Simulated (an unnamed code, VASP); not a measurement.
# S: VASP beside the unnamed code

```
CELL_PARAMETERS angstrom
5.04936 0.00000 0.00000
0.00000 5.04936 0.00000
0.00000 0.00000 5.04936
ATOMIC_POSITIONS crystal
S 0.03000 0.03000 0.03000
S 0.47000 0.97000 0.53000
S 0.53000 0.47000 0.97000
S 0.97000 0.53000 0.47000
```

Alike in both runs: task relaxation of cell and atoms; functional PBE; k mesh 4 × 4 × 4; occupations gaussian, width 0.1 eV; no spin polarisation.

```csv
,VASP,unnamed code
version,VASP 6.6.1,unnamed code
potentials or method,"VASP PAW PBE potentials, release 64 (S)","scalar-relativistic, plane waves, PAW"
plane-wave cutoff (eV),600,420
valence electrons in the cell,24,24
```

|  | VASP | unnamed code | unnamed code less VASP |
| --- | --- | --- | --- |
| gap on the k mesh at the Fermi level, each at its own relaxed structure (eV) | none | none | - |
| relaxed volume (Å³/atom) | 18.68 | 18.71 | +0.027 |
| relaxed cell length with the largest relative difference (Å) | 4.212 | 4.214 | +0.0020 |
| energy change over the relaxation (meV/atom) | -1439 | -1437 | +2.4 |

A gap of «none» marks a metal or a gap that the smearing closes.

Caveats: the volume moved by over 15 %.
